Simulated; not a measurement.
Input

```yaml
crystal:
  lattice:
    - [0.0, 2.1452638109, 2.1452638109]
    - [2.1452638109, 0.0, 2.1452638109]
    - [2.1452638109, 2.1452638109, 0.0]
  atoms:
    - { symbol: As, position: [0.0, 0.0, 0.0] }
hamiltonian:
  xc: rpbe
  pseudopotentials:
    kind: paw
    paw:
      As: "pseudopotentials/As.paw"
basis:
  ecutwfc: 420
  fft_grid_basis: typed
kpoints:
  mp_grid: { grid: [14, 14, 14], shift: [0, 0, 0] }
magnetization:
  spin_polarized: false
scf:
  occupations: { method: fermi_dirac, width: 0.1 }
  lower_state_search: "off"
output:
  stress: true
```

Output

```
Engine: dft, x86_64-unknown-linux-gnu
Pseudopotentials: kind: paw
Pseudopotential: As, paw, valence charge 15, recommended cutoff 420 eV (normal) 
Functional definition: RPBE
  parameter kappa = 0.804
  parameter beta = 0.06672455060314922
  exchange = rpbe_x(kappa = kappa, mu = beta*pi^2/3)
  correlation = pbe_c(beta = beta)
Crystal: 1 atoms, lattice volume = 19.746 Å³
Basis set: ecut = 420 eV, 387 PW (Γ)
Bands: 12, of which v1, the nominal top of the filled ones, is band 8 counted from 1 (7 counted from 0)
Symmetry: 48 space group operations
Space group: Fm-3m (ITA 225), of the structure as read, at distance tolerance 2.7e-5 Å
k-points: 104 of 2744
Non-local potential: As, projectors of the file, l = 0: 2, l = 1: 2, l = 2: 3, l = 3: 1
PAW form: soft (Blöchl's): semilocal exchange-correlation on the pseudo side does not see the compensation charge
PAW frozen core: As, regenerated for the run's functional, and the local potential with it (the file was generated under x = pbe(κ = 0.804, μ = 0.2195149727645171), c = pbe(β = 0.06672455060314922))
PAW one-centre angular grid: As, 590 points (default); XC on 64 Gauss nodes
Initial density: superposition of atomic densities (neutral atoms: chi_scale 0, normalization atom), corrected by the library's trained network
Initial wavefunctions: pseudopotential atomic-orbital guess
Functional: x = rpbe, c = pbe(β = 0.06672455060314922)
SCF iter   1: F=—  HF=-4861.403931 eV  |F-HF|=—  |Δ(HF+E_count)|=         —  Δρ=1.75e-3  dr2=2.75e-4  ethr=1.77e-3  ⟨swp⟩=5.0  Hψ=7370  notcnv=0
SCF iter   2: F=—  HF=-4861.403835 eV  |F-HF|=—  |Δ(HF+E_count)|=   9.53e-5  Δρ=1.25e-3  dr2=2.23e-4  ethr=1.83e-6  ⟨swp⟩=2.0  Hψ=2757  notcnv=0
SCF iter   3: F=—  HF=-4861.403853 eV  |F-HF|=—  |Δ(HF+E_count)|=   1.76e-5  Δρ=3.60e-4  dr2=1.33e-5  ethr=1.48e-6  ⟨swp⟩=2.0  Hψ=1392  notcnv=0
SCF iter   4: F=—  HF=-4861.403861 eV  |F-HF|=—  |Δ(HF+E_count)|=   8.32e-6  Δρ=4.49e-5  dr2=1.95e-7  ethr=8.85e-8  ⟨swp⟩=2.0  Hψ=1985  notcnv=0
iter 5 did not close the SCF: its close was put off for the readings that it lacked (scf_convergence_deferred on its scf_iter line)
SCF iter   5: F=-4861.403861 eV  HF=-4861.403861 eV  |F-HF|=1.51e-8  |Δ(HF+E_count)|=   1.57e-7  Δρ=1.80e-5  dr2=5.04e-8  ethr=1.30e-9  ⟨swp⟩=2.0  Hψ=1474  notcnv=0
SCF iter   6: F=-4861.403861 eV  HF=-4861.403861 eV  |F-HF|=2.10e-9  |Δ(HF+E_count)|=   8.59e-9  Δρ=5.68e-6  dr2=5.09e-9  ethr=3.36e-10  ⟨swp⟩=2.1  Hψ=3647  notcnv=0
SCF 1 converged in 6 iterations: F = -4861.403861 eV  dr2 = 5.09e-9
SCF converged after 6 iterations
Free energy (F): -4861.403861 eV
Harris-Foulkes:  -4861.403861 eV  (|F-HF|=2.10e-9)
Internal energy: -4861.377375 eV  (E = F + TS)
E sigma→0 (E₀):  -4861.390618 eV
Entropy (-TS):   -0.026486 eV (-26.486 meV/atom)
Fermi energy:    12.091083 eV
--- Per-component energies (eV) ---
  E_band       = -212.741702
  E_kinetic    = 101.092284
  E_local      = -1482.016012  (includes V_loc(G=0)·N_el)
  E_nonlocal   = -672.591953
  E_hartree    = 841.734254
  E_xc         = -78.910761
  E_vxc        = -78.630849  (∫ρ·V_xc dr)
  E_paw        = -1839.360051  (= ΣΔE_a)
  E_vpaw       = 235.934013  (= ΣTr[D̂ρ^β])
  E_aug_tail   = 0.000007  (compensation charges beyond the density's cutoff)
  E_ewald      = -1731.090988
  E_core_change = -0.234155  (= ΣΔE_core)
  E_smearing   = -0.026486  (= −TS)
  E_closure    = 0.000000  (closes the sum)
  Σ components = -4861.403861   (vs F -4861.403861, Δ=0.00e0)
--- Stress (GPa, compression-positive) ---
       -0.110673       0.000000       0.000000
       -0.000000      -0.110673       0.000000
        0.000000      -0.000000      -0.110673
  P = ⅓ Tr σ = -0.1107 GPa (-1.107 kbar)
```

Timing: the RPBE equation of state behind this needed 1.7 s of wall time on 2 threads of Intel Xeon Platinum 8175M (Skylake/Cascade Lake). The host was shared with other jobs. The program was a development build.
